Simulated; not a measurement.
Computed with an electronic-structure code, DFT PBE, scalar-relativistic, plane waves, PAW. All cells share a 420 eV cutoff and Γ-centred k meshes spaced at most about 0.3 Å⁻¹ (about 0.25 or finer for metals, 2π included). No spin polarisation.

These are static total energies at zero pressure.

Compare these two cells of Te5W, each relaxed at this level.

A.

```
Te W
1.0
     0.00000    5.33055    5.33055
     5.33055    0.00000    5.33055
     5.33055    5.33055    0.00000
Te W
5 1
Direct
  0.08954 0.63682 0.63682
  0.63682 0.08954 0.63682
  0.63682 0.63682 0.08954
  0.63682 0.63682 0.63682
  0.25000 0.25000 0.25000
  0.50000 0.50000 0.50000
```

B.

```
Te W
1.0
     2.77303    1.60101    5.73306
    -2.77303    1.60101    5.73306
     0.00000   -3.20202    5.73306
Te W
5 1
Direct
  0.61342 0.38658 0.00000
  0.14839 0.14839 0.14839
  0.00000 0.61342 0.38658
  0.38658 0.00000 0.61342
  0.85161 0.85161 0.85161
  0.50000 0.50000 0.50000
```

Problem. Which form is favoured at zero pressure, and by what margin per atom?

Solution. They are level within the accuracy (2 meV/atom apart, with A the lower in these runs). A has space group F-43m (No. 216), 50.5 Å³/atom and no gap on its mesh; B has Te and W ordered on hcp sites, space group R32 (No. 155), 25.5 Å³/atom and no gap. Counting Te atoms around W (those within 1.25 times the shortest such distance or 1.15 times the sum of covalent radii), A has W 4 and B has W 12. B holds Te–Te nets (shortest 2.98 Å); in A the shortest Te–Te distance is 3.41 Å. Even the lower one lies +0.77 eV/atom against the reference forms of the elements (uncorrected), so neither is stable at this level. Both come from invented guesses. The lowest form computed isn't among them: it has space group P-62m (No. 189), 33.2 Å³/atom and lies 0.44 eV/atom below the best shown.

The k mesh leaves some 4 meV/atom of noise in the energy of each metallic cell. These runs have no spin–orbit coupling, which can matter for Te and W. Cells relaxed within their symmetry can be saddle points. Some types were kept out of the candidates beforehand, so the set may lack a known form.
